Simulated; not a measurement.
Ribbons are cut from the relaxed InAs monolayer (P3m1, bond 2.60 Å, gap on the mesh 0.80 eV); N counts dimer lines (armchair) or zigzag chains, and the edge energy is per length, the mean of both edges over the sheet. Caps count from half an H2 molecule.

These are results of DFT PBE, scalar-relativistic, plane waves, PAW, not measurements.

Settings: cutoff 420 eV, Γ-centred mesh 1×1×13 on the computed 8-atom cell, Gaussian smearing of 0.05 eV; collinear spin from starting moments 0 0 1 1 0 0 0 0 μB.

Start (zigzag, N = 3 with H caps, edge spins started parallel):

```xyz
8
Lattice="21.0000 0.0000 0.0000 0.0000 10.0000 0.0000 0.0000 0.0000 4.3598" Properties=species:S:1:pos:R:3 pbc="T T T"
In    7.2472    4.6690    2.1799
In   11.0229    4.6690    4.3598
In   14.7985    4.6690    2.1799
As    5.9887    5.3310    0.0000
As    9.7643    5.3310    2.1799
As   13.5400    5.3310    4.3598
H    16.4813    5.1116    2.1799
H     4.5187    4.9444    0.0000
```

Task: Give the relaxed structure and its energy.

Result: The free energy falls by 88 meV/atom. It ends far from its start (an atom moved by over half a bond, or the period changed much).

```
edge energy (eV/Å)                                    : 0.037
period (Å)                                            : 4.232
gap on the mesh (eV)                                  : 1.55
highest filled level or Fermi level under vacuum (eV) : 4.95
size of the moment (μB per cell)                      : 0.00
```

Relaxed structure:
```yaml
crystal:
  lattice:
    - [21.00000, 0.00000, 0.00000]
    - [0.00000, 10.00000, 0.00000]
    - [0.00000, 0.00000, 4.23242]
  atoms:
    - { symbol: In, position: [0.38371, 0.53682, 0.50000] }
    - { symbol: In, position: [0.52617, 0.66854, 0.00000] }
    - { symbol: In, position: [0.63293, 0.44258, 0.50000] }
    - { symbol: As, position: [0.32399, 0.43813, 0.00000] }
    - { symbol: As, position: [0.46096, 0.74230, 0.50000] }
    - { symbol: As, position: [0.64564, 0.59531, 0.00000] }
    - { symbol: H, position: [0.62891, 0.26802, 0.50000] }
    - { symbol: H, position: [0.36728, 0.31391, 0.00000] }
```

An odd mesh misses points on the zone edge, so a gap read on it can be too wide.

It took 5.1 min on 4 threads of AMD EPYC 9R45 96-Core Processor (Zen 5), with other jobs on the host, peak memory 2 GiB.